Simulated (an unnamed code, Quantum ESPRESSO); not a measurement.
# Charging Re(0001), 4 layers, one monolayer of S on fcc sites, part 5 of 6

Aim: potential against charge for Re(0001), 4 layers, one monolayer of S on fcc sites facing a metal electrode, and the capacitance that follows.

Quantum ESPRESSO 7.5; plane-wave DFT, PBE, GBRV ultrasoft pseudopotentials; geometry by the unnamed code with PAW datasets.

So far. Step 8 (Self-consistent run: charge 0.0396 e): Gauss's law asks for a slope of 180.95 q/A = 1.086 eV/Å in the gap; the run gives 1.085. Step 10 (Ground state: constant Fermi level -5.0 eV): The message: “c_bands (1): too many bands are not converged”. The eigensolver gave up; a looser start, smaller mixing or the cg solver usually get past it.

## 11. Ground state: constant Fermi level -3.5 eV

mu1.in

```
&control
  prefix = 'mu1'
  outdir = './out'
  pseudo_dir = './pseudo'
  calculation = 'scf'
  tprnfor = .true.
/
&system
  ibrav = 0
  nat = 5
  ntyp = 2
  ecutwfc = 40
  ecutrho = 200
  occupations = 'smearing'
  smearing = 'mv'
  degauss = 0.02
  assume_isolated = 'esm'
  esm_bc = 'bc3'
  lgcscf = .true.
  gcscf_mu = -3.5
  gcscf_conv_thr = 0.001
/
&electrons
  conv_thr = 1e-09
  mixing_beta = 0.2
  electron_maxstep = 160
  mixing_mode = 'TF'
  diagonalization = 'rmm-davidson'
  diago_rmm_conv = .false.
  diago_full_acc = .true.
/
ATOMIC_SPECIES
  Re  186.2070  re_pbe_v1.2.uspp.F.UPF
  S   32.0600  s_pbe_v1.4.uspp.F.UPF
CELL_PARAMETERS angstrom
  2.75999999997399 0.00000000000000 0.00000000000000
  1.37999999998699 2.39023011442253 0.00000000000000
  0.00000000000000 0.00000000000000 24.68610000000000
ATOMIC_POSITIONS crystal
  Re  0.666666666667 0.666666666667 -0.132045654187
  Re  -0.000000000000 -0.000000000000 -0.041764078687
  Re  0.666666666667 0.666666666667 0.048762137712
  Re  -0.000000000000 -0.000000000000 0.142826492275
  S   0.333333333333 0.333333333333 0.212917075756
K_POINTS automatic
  12 12 1 0 0 0
```

On the command line:

```sh
> OMP_NUM_THREADS=1 mpirun -n 4 pw.x -nk 4 -in mu1.in > mu1.out
```

Log:

```text
[banner, memory and clock lines left out]
Program PWSCF v.7.5 starts

          URL

     Message from routine iosys:
     eigenvalues have to be converged: diago_rmm_conv=.TRUE.
     Message from routine setup:
     using ibrav=0 with symmetry is DISCOURAGED, use correct ibrav instead

     G-vector sticks info

     bravais-lattice index     =            0
     lattice parameter (alat)  =       5.2156  a.u.
     unit-cell volume          =    1099.0005 (a.u.)^3
     number of atoms/cell      =            5
     number of atomic types    =            2
     number of electrons       =        66.00
     number of Kohn-Sham states=           40
     kinetic-energy cutoff     =      40.0000  Ry
     charge density cutoff     =     200.0000  Ry
     scf convergence threshold =      1.0E-09
     mixing beta               =       0.2000
     number of iterations used =            8  TF        mixing
     Exchange-correlation=  SLA  PW   PBX  PBC
                           (   1   4   3   4   0   0   0)

     Effective Screening Medium Method
     Boundary Conditions: Vacuum-Slab-Metal
     total charge in unit cell        =   0.0000
     grid points for fit at edges     =        4

     >>>>> Grand-Canonical SCF is activated <<<<<
     Initial Total Charge  =     0.000000 e
     Target Fermi Energy   =    -3.500000 eV
     Thr. of Fermi Energy  =     0.001000 eV
     Wave-shift of Kerker  =     0.400000 bohr^-1
     Wave-shift of Hartree =     1.500000 bohr^-1
     Mixing Rate of Fermi  =     0.050000

     celldm(1)=   5.215644  celldm(2)=   0.000000  celldm(3)=   0.000000
     celldm(4)=   0.000000  celldm(5)=   0.000000  celldm(6)=   0.000000

     crystal axes: (cart. coord. in units of alat)
               a(1) = (   1.000000   0.000000   0.000000 )
               a(2) = (   0.500000   0.866025   0.000000 )
               a(3) = (   0.000000   0.000000   8.944239 )

     reciprocal axes: (cart. coord. in units 2 pi/alat)
               b(1) = (  1.000000 -0.577350  0.000000 )
               b(2) = (  0.000000  1.154701  0.000000 )
               b(3) = (  0.000000  0.000000  0.111804 )

     PseudoPot. # 1 for Re read from file:
     ./pseudo/re_pbe_v1.2.uspp.F.UPF
     Pseudo is Ultrasoft + core correction, Zval = 15.0
     Generated by new atomic code, or converted to UPF format
     Using radial grid of  981 points,  8 beta functions with:
                l(1) =   0
                l(2) =   0
                l(3) =   1
                l(4) =   1
                l(5) =   2
                l(6) =   2
                l(7) =   3
                l(8) =   3
     Q(r) pseudized with  8 coefficients,  rinner =    1.150   1.150   1.150
                                                       1.150   1.150   1.150
                                                       1.150

[...]
5        S      tau(   5) = (   0.5000000   0.2886751   1.9043812  )

     number of k points=    19  Marzari-Vanderbilt smearing, width (Ry)=  0.0200
                       cart. coord. in units 2pi/alat
        k(    1) = (   0.0000000   0.0000000   0.0000000), wk =   0.0138889
        k(    2) = (   0.0000000   0.0962250   0.0000000), wk =   0.0833333
        k(    3) = (   0.0000000   0.1924501   0.0000000), wk =   0.0833333
        k(    4) = (   0.0000000   0.2886751   0.0000000), wk =   0.0833333
        k(    5) = (   0.0000000   0.3849002   0.0000000), wk =   0.0833333
        k(    6) = (   0.0000000   0.4811252   0.0000000), wk =   0.0833333
        k(    7) = (   0.0000000  -0.5773503   0.0000000), wk =   0.0416667
        k(    8) = (   0.0833333   0.1443376   0.0000000), wk =   0.0833333
        k(    9) = (   0.0833333   0.2405626   0.0000000), wk =   0.1666667
        k(   10) = (   0.0833333   0.3367877   0.0000000), wk =   0.1666667
        k(   11) = (   0.0833333   0.4330127   0.0000000), wk =   0.1666667
        k(   12) = (   0.0833333  -0.6254628   0.0000000), wk =   0.1666667
        k(   13) = (   0.1666667   0.2886751   0.0000000), wk =   0.0833333
        k(   14) = (   0.1666667   0.3849002   0.0000000), wk =   0.1666667
        k(   15) = (   0.1666667  -0.6735753   0.0000000), wk =   0.1666667
        k(   16) = (   0.1666667  -0.5773503   0.0000000), wk =   0.0833333
        k(   17) = (   0.2500000  -0.7216878   0.0000000), wk =   0.0833333
        k(   18) = (   0.2500000  -0.6254628   0.0000000), wk =   0.1666667
        k(   19) = (   0.3333333  -0.5773503   0.0000000), wk =   0.0277778

     Dense  grid:    52571 G-vectors     FFT dimensions: (  24,  24, 216)

     Smooth grid:    37675 G-vectors     FFT dimensions: (  24,  24, 192)

     Initial potential from superposition of free atoms

     starting charge      63.9998, renormalised to      66.0000

     negative rho (up, down):  5.210E-01 0.000E+00
     Starting wfcs are   56 randomized atomic wfcs

     Self-consistent Calculation

     iteration #  1     ecut=    40.00 Ry     beta= 0.20
     Davidson diagonalization with overlap
     ethr =  1.00E-05,  avg # of iterations =104.8

     negative rho (up, down):  5.173E-01 0.000E+00

     total energy              =    -751.51100851 Ry
     estimated scf accuracy    <       7.29075981 Ry

     total charge of GC-SCF    =      -0.05213468 e
     the Fermi energy          =     -21.38517395 eV
                        (error :      17.88517395 eV)

     iteration #  2     ecut=    40.00 Ry     beta= 0.20
     Davidson diagonalization with overlap
     c_bands:  1 eigenvalues not converged
     ethr =  1.00E-05,  avg # of iterations =152.4

     negative rho (up, down):  5.241E-01 0.000E+00

     total energy              =    -778.05062198 Ry
     estimated scf accuracy    <       9.46728893 Ry

     total charge of GC-SCF    =      -0.03310805 e
     the Fermi energy          =      11.61208998 eV
                        (error :      15.11208998 eV)

     iteration #  3     ecut=    40.00 Ry     beta= 0.20
     RMM-DIIS diagonalization

 %%%%%%%%%%%%%%%%%%%%%%%%%%%%%%%%%%%%%%%%%%%%%%%%%%%%%%%%%%%%%%%%%%%%%%%%%%%%%%
     Error in routine c_bands (1):
     too many bands are not converged
 %%%%%%%%%%%%%%%%%%%%%%%%%%%%%%%%%%%%%%%%%%%%%%%%%%%%%%%%%%%%%%%%%%%%%%%%%%%%%%

     stopping ...
[the rest left out]
```

Hardware: 4 MPI ranks of Arm Neoverse V1, shared host.

The program stopped the run after its cycles had begun.

The message: “c_bands (1): too many bands are not converged”. The eigensolver gave up; a looser start, smaller mixing or the cg solver usually get past it.

## 12. SCF with pw.x: between two electrodes with a field of 0.004 Ry/bohr

bc2 puts electrodes at both ends of the cell; esm_efield times the cell length sets the bias between them, and the slab stays neutral.

bc2.in

```
&control
  prefix = 'bc2'
  outdir = './out'
  pseudo_dir = './pseudo'
  calculation = 'scf'
  tprnfor = .true.
/
&system
  ibrav = 0
  nat = 5
  ntyp = 2
  ecutwfc = 40
  ecutrho = 200
  occupations = 'smearing'
  smearing = 'mv'
  degauss = 0.02
  assume_isolated = 'esm'
  esm_bc = 'bc2'
  esm_efield = 0.004
/
&electrons
  conv_thr = 1e-07
  mixing_beta = 0.4
  electron_maxstep = 120
  mixing_mode = 'local-TF'
/
ATOMIC_SPECIES
  Re  186.2070  re_pbe_v1.2.uspp.F.UPF
  S   32.0600  s_pbe_v1.4.uspp.F.UPF
CELL_PARAMETERS angstrom
  2.75999999997399 0.00000000000000 0.00000000000000
  1.37999999998699 2.39023011442253 0.00000000000000
  0.00000000000000 0.00000000000000 24.68610000000000
ATOMIC_POSITIONS crystal
  Re  0.666666666667 0.666666666667 -0.172481364971
  Re  -0.000000000000 -0.000000000000 -0.082199789471
  Re  0.666666666667 0.666666666667 0.008326426927
  Re  -0.000000000000 -0.000000000000 0.102390781490
  S   0.333333333333 0.333333333333 0.172481364971
K_POINTS automatic
  12 12 1 0 0 0
```

On the command line:

```sh
> OMP_NUM_THREADS=1 mpirun -n 4 pw.x -nk 4 -in bc2.in > bc2.out
```

Log:

```text
[banner, memory and clock lines left out]
Program PWSCF v.7.5 starts
[citation notice left out]

[...]
Message from routine setup:
[...]
bravais-lattice index     =            0
     lattice parameter (alat)  =       5.2156  a.u.
     unit-cell volume          =    1099.0005 (a.u.)^3
     number of atoms/cell      =            5
     number of atomic types    =            2
     number of electrons       =        66.00
     number of Kohn-Sham states=           40
     kinetic-energy cutoff     =      40.0000  Ry
     charge density cutoff     =     200.0000  Ry
     scf convergence threshold =      1.0E-07
     mixing beta               =       0.4000
     number of iterations used =            8  local-TF  mixing
     Exchange-correlation=  SLA  PW   PBX  PBC
                           (   1   4   3   4   0   0   0)

     Effective Screening Medium Method
     Boundary Conditions: Metal-Slab-Metal
     total charge in unit cell        =   0.0000
     field strength                   =   0.0040 Ry/a.u.
     grid points for fit at edges     =        4

[...]
PseudoPot. # 1 for Re read from file:
     ./pseudo/re_pbe_v1.2.uspp.F.UPF
     Pseudo is Ultrasoft + core correction, Zval = 15.0
     Generated by new atomic code, or converted to UPF format
     Using radial grid of  981 points,  8 beta functions with:
                l(1) =   0
                l(2) =   0
                l(3) =   1
                l(4) =   1
                l(5) =   2
                l(6) =   2
                l(7) =   3
                l(8) =   3
     Q(r) pseudized with  8 coefficients,  rinner =    1.150   1.150   1.150
                                                       1.150   1.150   1.150
                                                       1.150

     PseudoPot. # 2 for S  read from file:
     ./pseudo/s_pbe_v1.4.uspp.F.UPF
     Pseudo is Ultrasoft + core correction, Zval =  6.0
     Generated by new atomic code, or converted to UPF format
     Using radial grid of  907 points,  6 beta functions with:
                l(1) =   0
                l(2) =   0
                l(3) =   1
                l(4) =   1
                l(5) =   2
                l(6) =   2
     Q(r) pseudized with  8 coefficients,  rinner =    1.300   1.300   1.300
                                                       1.300   1.300

     atomic species   valence    mass     pseudopotential
     Re               15.00   186.20700     Re( 1.00)
     S                 6.00    32.06000     S ( 1.00)

      6 Sym. Ops. (no inversion) found

[...]
number of k points=    19  Marzari-Vanderbilt smearing, width (Ry)=  0.0200
[...]
Dense  grid:    52571 G-vectors     FFT dimensions: (  24,  24, 216)

     Smooth grid:    37675 G-vectors     FFT dimensions: (  24,  24, 192)

     Initial potential from superposition of free atoms

     starting charge      63.9998, renormalised to      66.0000

     negative rho (up, down):  5.222E-01 0.000E+00
     Starting wfcs are   56 randomized atomic wfcs

     Self-consistent Calculation

     iteration #  1     ecut=    40.00 Ry     beta= 0.40
     Davidson diagonalization with overlap
     ethr =  1.00E-02,  avg # of iterations =  2.0

     negative rho (up, down):  5.133E-01 0.000E+00

     total energy              =    -786.17637485 Ry
     estimated scf accuracy    <     226.37879691 Ry

     iteration #  2     ecut=    40.00 Ry     beta= 0.40
[...]
negative rho (up, down):  5.220E-01 0.000E+00

[...]
total energy              =    -785.85657198 Ry
     estimated scf accuracy    <      46.08717785 Ry

     iteration #  3     ecut=    40.00 Ry     beta= 0.40
[...]
negative rho (up, down):  5.557E-01 0.000E+00

[...]
total energy              =    -785.06870781 Ry
     estimated scf accuracy    <      10.41756996 Ry

     iteration #  4     ecut=    40.00 Ry     beta= 0.40
[...]
negative rho (up, down):  5.610E-01 0.000E+00

[...]
total energy              =    -785.35855069 Ry
     estimated scf accuracy    <       3.72155025 Ry

     iteration #  5     ecut=    40.00 Ry     beta= 0.40
[...]
negative rho (up, down):  5.445E-01 0.000E+00

[...]
total energy              =    -786.60673718 Ry
     estimated scf accuracy    <      45.29532666 Ry

     iteration #  6     ecut=    40.00 Ry     beta= 0.40
[...]
negative rho (up, down):  5.451E-01 0.000E+00

[...]
total energy              =    -786.73972820 Ry
     estimated scf accuracy    <      14.34901689 Ry

[...]
iteration # 35     ecut=    40.00 Ry     beta= 0.40
[...]
negative rho (up, down):  5.315E-01 0.000E+00

[...]
total energy              =    -786.63125263 Ry
     estimated scf accuracy    <       0.00000155 Ry

     iteration # 36     ecut=    40.00 Ry     beta= 0.40
[...]
negative rho (up, down):  5.316E-01 0.000E+00

[...]
total energy              =    -786.63122379 Ry
     estimated scf accuracy    <       0.00000055 Ry

     iteration # 37     ecut=    40.00 Ry     beta= 0.40
[...]
negative rho (up, down):  5.316E-01 0.000E+00

[...]
total energy              =    -786.63118736 Ry
     estimated scf accuracy    <       0.00000085 Ry

     iteration # 38     ecut=    40.00 Ry     beta= 0.40
[...]
negative rho (up, down):  5.316E-01 0.000E+00

[...]
End of self-consistent calculation

          k = 0.0000 0.0000 0.0000 (  4665 PWs)   bands (ev):

   -83.8785 -83.4203 -83.3638 -83.3055 -45.9922 -45.6593 -45.2932 -45.2932
   -45.2653 -44.8180 -44.7902 -44.7902 -44.7083 -44.7083 -44.6138 -44.6138
   -20.3238 -12.8854 -12.0374 -10.7892 -10.0259  -7.4127  -6.1639  -6.1639
    -6.1494  -5.3616  -5.1537  -5.1537  -5.0931  -4.9125  -4.9125  -4.4008
    -4.4008  -3.3455  -3.3455  -3.2487  -2.4587  -2.4587  -1.2815  -1.2814

          k = 0.0000 0.0962 0.0000 (  4677 PWs)   bands (ev):

   -83.8734 -83.4147 -83.3585 -83.3017 -45.9762 -45.6455 -45.3656 -45.3084
   -45.2603 -44.8637 -44.8248 -44.8075 -44.7520 -44.7223 -44.6692 -44.6259
   -20.1775 -12.6134 -11.7800 -10.5295  -9.7422  -7.5065  -6.5724  -6.1436
    -5.9939  -5.6274  -5.4716  -5.0937  -5.0563  -4.9363  -4.7092  -4.4400
    -4.2079  -3.8169  -3.5223  -3.4734  -2.5384  -2.4901  -1.2954  -1.2321

[...]
the Fermi energy is    -3.3807 ev

!    total energy              =    -786.63120582 Ry
     estimated scf accuracy    <       0.00000007 Ry
     smearing contrib. (-TS)   =      -0.00140337 Ry
     internal energy E=F+TS    =    -786.62980245 Ry

     The total energy is F=E-TS. E is the sum of the following terms:
     one-electron contribution =  -39716.08904162 Ry
     hartree contribution      =   19838.25484488 Ry
     xc contribution           =    -218.83222309 Ry
     ewald contribution        =   19310.03661738 Ry

     convergence has been achieved in  38 iterations

     negative rho (up, down):  5.316E-01 0.000E+00

     Forces acting on atoms (cartesian axes, Ry/au):

     atom    1 type  1   force =     0.00000000    0.00000000    0.02500512
     atom    2 type  1   force =     0.00000000    0.00000000   -0.02443310
     atom    3 type  1   force =     0.00000000    0.00000000   -0.00046562
     atom    4 type  1   force =     0.00000000    0.00000000   -0.00001746
     atom    5 type  2   force =    -0.00000000   -0.00000000   -0.00012477

     Total force =     0.034964     Total SCF correction =     0.001261

[...]
```

Hardware: 4 MPI ranks.

Read from the output:

| Property | Result |
| --- | --- |
| Fermi energy | -3.381 eV |
| slope of the potential below | -0.1350 eV/Å |
| vacuum line at the lower end of the cell, over the Fermi level | 5.920 eV |
| slope of the potential above | -0.1347 eV/Å |
| vacuum line at the upper end of the cell, over the Fermi level | 3.381 eV |

Electrostatic potential energy of an electron; zero at the Fermi level. The potential energy, planar mean by z:

```
z (Å)  potential energy, planar mean (eV)
-12.0                                5.87
-11.5                                5.81
-11.0                                5.74
-10.5                                5.67
-10.0                                5.60
 -9.5                                5.54
 -9.0                                5.47
 -8.5                                5.40
 -8.0                                5.33
 -7.5                                5.25
 -7.0                                5.13
 -6.5                                4.87
 -6.0                                4.12
 -5.5                                1.64
 -5.0                               -6.76
 -4.5                               -14.3
 -4.0                               -14.4
 -3.5                               -6.85
 -3.0                               -3.05
 -2.5                               -12.9
 -2.0                               -14.7
 -1.5                               -11.9
 -1.0                               -2.54
 -0.5                               -8.14
  0.0                               -14.6
  0.5                               -14.4
  1.0                               -5.94
  1.5                               -2.20
  2.0                               -12.3
  2.5                               -15.3
  3.0                               -14.2
  3.5                               -7.22
  4.0                               -17.3
  4.5                               -17.0
  5.0                               -2.11
  5.5                                2.95
  6.0                                3.95
  6.5                                4.11
  7.0                                4.09
  7.5                                4.03
  8.0                                3.96
  8.5                                3.90
  9.0                                3.83
  9.5                                3.76
 10.0                                3.70
 10.5                                3.63
 11.0                                3.56
 11.5                                3.49
 12.0                                3.43
```

The set field of 0.103 V/Å over 24.7 Å is a bias of 2.54 V; the two ends of the cell differ by 2.54 eV. The slope in the vacuum is 0.135 eV/Å in size, more than the set field: the slab carries little of the applied drop, though its own step of 0.76 eV at zero charge takes up part of the bias.

(Continued in part 6 of 6.)

[Logs are printed without paths, hosts, clocks, repeated set-up lines and the standing remarks that a program may print on its own settings, such as how far it seeks lower states.]

[Hosts, paths, dates, database ids (printed as entryN), source tags and the programs' standing remarks are cut or masked in the printed files.]

[Maps of the electrostatic potential energy from the unnamed code leave out the sawtooth potential of an applied field or a dipole correction, so their vacuum need not be flat; planar profiles and work functions include it.]
